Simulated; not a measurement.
SnS2 (CdCl2 type) at its r2SCAN+rVV10 geometry: many-body runs on a coarse mesh, with settings drawn wide and some wrong on purpose. No gap below is converged. Values at 0 K without nuclear motion; spin polarisation is off, and the phase may be a hypothetical one.

The first input:
```yaml
crystal:
  lattice:
    - [1.8307252305, 1.0569697046, 6.0176040142]
    - [-1.8307252305, 1.0569697046, 6.0176040142]
    - [0.0, -2.1139394093, 6.0176040142]
  atoms:
    - { symbol: Sn, position: [0.0, 0.0, 0.0] }
    - { symbol: S, position: [0.2523399205, 0.2523399205, 0.2523399205] }
    - { symbol: S, position: [0.7476600795, 0.7476600795, 0.7476600795] }
kpoints:
  mp_grid: { grid: [4, 4, 4] }
hamiltonian:
  xc: lda
scf:
  occupations: { method: fixed }
gw:
  n_empty_bands: 100000
  ecut_chi: 80
  qp_bands: [v1, c1]
  qp_kpoints: band_edges
  screening: { model: contour_deformation }
```

Question: How does it end?

Answer: The input is refused before any iteration.
```
Error: inconsistent input (gw.n_empty_bands, basis.ecutwfc): the count of 100013 bands up to the last of gw.n_empty_bands exceeds the smallest per-k basis n_pw = 1352 of the GW NSCF pass (the SCF k-mesh) (at k = [0.250000, 0.250000, 0.250000] in reciprocal lattice vectors) — raise basis.ecutwfc, or ask for fewer bands where the run can do with them
```

Question: And with these blocks in place of the first input's?
```yaml
gw:
  n_empty_bands: 30
  ecut_chi: 10
  qp_bands: [v1, c1]
  qp_kpoints: band_edges
  screening: { model: contour_deformation }
```

Answer: It runs. The LDA gap over the mesh, 0.99 eV, becomes 2.01 eV, with 43 bands summed and 3 plane waves in the screening. The screening cutoff is far too low.
```
--- G₀W₀: contour deformation, 6 samples at zero and on the imaginary axis and 1 off it, 64 q-points, 30 empty bands' worth ---
    ik  band        ε_KS         Σx   Σc(E_QP)       V_xc       Z   E_QP_lin       E_QP  E_QP is
     0    13      5.8491   -18.2975     2.7084   -15.7701  0.7869     6.0296     6.0301  root
     0    14      7.5897   -11.6084    -2.7904   -15.8061  0.8108     9.0203     8.9970  root
     1    13      5.5760   -18.1964     2.5898   -15.8138  0.7839     5.7824     5.7832  root
     1    14      8.3530   -10.9821    -3.0439   -15.4704  0.7988     9.8384     9.7973  root
     3    13      5.7900   -18.3041     2.7220   -15.7469  0.7852     5.9543     5.9548  root
     3    14      8.2012   -10.7642    -3.0130   -15.1832  0.8008     9.6438     9.6072  root
     4    13      5.4498   -17.9509     2.7460   -15.3218  0.7771     5.5664     5.5667  root
     4    14      8.4461   -11.6672    -2.9333   -16.0395  0.7940     9.9219     9.8851  root
     5    13      5.7240   -18.2571     2.6816   -15.7314  0.7841     5.8794     5.8799  root
     5    14      8.6576   -11.8333    -3.0012   -16.3097  0.7908    10.1729    10.1329  root
     6    13      5.7650   -18.3934     2.7090   -15.8374  0.7847     5.9177     5.9181  root
     6    14      6.8413   -10.2028    -2.6789   -14.0806  0.8069     8.0585     8.0403  root
     7    13      5.6480   -18.4473     2.5577   -16.1235  0.7858     5.8809     5.8819  root
     7    14      8.2921   -12.1683    -2.8074   -16.4409  0.8039     9.7831     9.7573  root
```
The points are ik 0 = (0, 0, 0) (Γ), ik 1 = (0, 0, 1/4), ik 3 = (0, 1/4, 1/4), ik 4 = (0, 1/4, -1/2), ik 5 = (0, 1/4, -1/4), ik 6 = (0, -1/2, -1/2), ik 7 = (1/4, 1/4, 1/4), ik 8 = (1/4, 1/4, -1/2), ik 9 = (1/4, 1/4, -1/4), ik 10 = (1/4, -1/2, -1/2), ik 12 = (-1/2, -1/2, -1/2); band 13 is the last filled one.

Question: And with these blocks in place of the first input's?
```yaml
hamiltonian:
  xc: pbe
gw:
  n_empty_bands: 60
  ecut_chi: 80
  qp_bands: [v1, c1]
  qp_kpoints: band_edges
  screening: { model: contour_deformation }
  q_mesh: [1, 1, 1]
```

Answer: It runs. The PBE gap over the mesh, 1.20 eV, becomes 1.91 eV, with 73 bands summed and 111 plane waves in the screening. A single q point can't stand for the zone.
```
--- G₀W₀: contour deformation, 6 samples at zero and on the imaginary axis and 1 off it, 1 q-point, 60 empty bands' worth ---
    ik  band        ε_KS         Σx   Σc(E_QP)       V_xc       Z   E_QP_lin       E_QP  E_QP is
     0    13      6.0672   -19.3527     3.5930   -15.6238  0.7227     5.9309     5.9312  root
     0    14      8.0602    -9.2619    -5.4476   -15.4253  0.7323     8.7855     8.7760  root
     1    13      5.7982   -20.7230     4.6319   -15.6658  0.7122     5.3689     5.3729  root
     1    14      8.7293    -8.9796    -5.4032   -15.1584  0.7333     9.5158     9.5049  root
     2    13      5.5756   -20.3105     4.4594   -15.4688  0.7171     5.1902     5.1932  root
     2    14      7.9351    -8.5938    -5.3590   -14.6686  0.7371     8.6601     8.6510  root
     3    13      6.0075   -19.7173     3.9236   -15.6065  0.7233     5.8197     5.8203  root
     3    14      8.5864    -8.7840    -5.3591   -14.8784  0.7342     9.3313     9.3217  root
     4    13      5.6822   -19.4469     4.0321   -15.1997  0.7238     5.4662     5.4670  root
     4    14      8.8060    -9.7934    -5.1628   -15.7277  0.7347     9.5880     9.5775  root
     5    13      5.9423   -19.9031     4.0884   -15.5946  0.7238     5.7213     5.7222  root
     5    14      9.0066    -9.9497    -5.2176   -15.9907  0.7338     9.8420     9.8300  root
     6    13      5.9792   -20.0045     4.0603   -15.7009  0.7220     5.7348     5.7359  root
     6    14      7.2704    -8.0308    -5.1713   -13.7714  0.7392     7.8453     7.8397  root
```
The points are ik 0 = (0, 0, 0) (Γ), ik 1 = (0, 0, 1/4), ik 2 = (0, 0, -1/2), ik 3 = (0, 1/4, 1/4), ik 4 = (0, 1/4, -1/2), ik 5 = (0, 1/4, -1/4), ik 6 = (0, -1/2, -1/2), ik 7 = (1/4, 1/4, 1/4), ik 8 = (1/4, 1/4, -1/2), ik 9 = (1/4, 1/4, -1/4), ik 10 = (1/4, -1/2, -1/2), ik 12 = (-1/2, -1/2, -1/2); band 13 is the last filled one.

Question: And with these blocks in place of the first input's?
```yaml
hamiltonian:
  xc: pbe
gw:
  n_empty_bands: 60
  ecut_chi: 80
  qp_bands: [v1, c1]
  qp_kpoints: band_edges
  screening: { model: contour_deformation }
  static_remainder: true
```

Answer: The input is refused before any iteration.
```
Error: gw.static_remainder: true with hamiltonian.pseudopotentials.kind: paw|paw_fr|all_electron — the remainder's closure is formed of plane waves alone, without the terms of the atoms; leave out gw.static_remainder, or use kind: nc
```

No spin-orbit coupling is included; it can move band edges with weight on the heavy atoms by tenths of an eV.
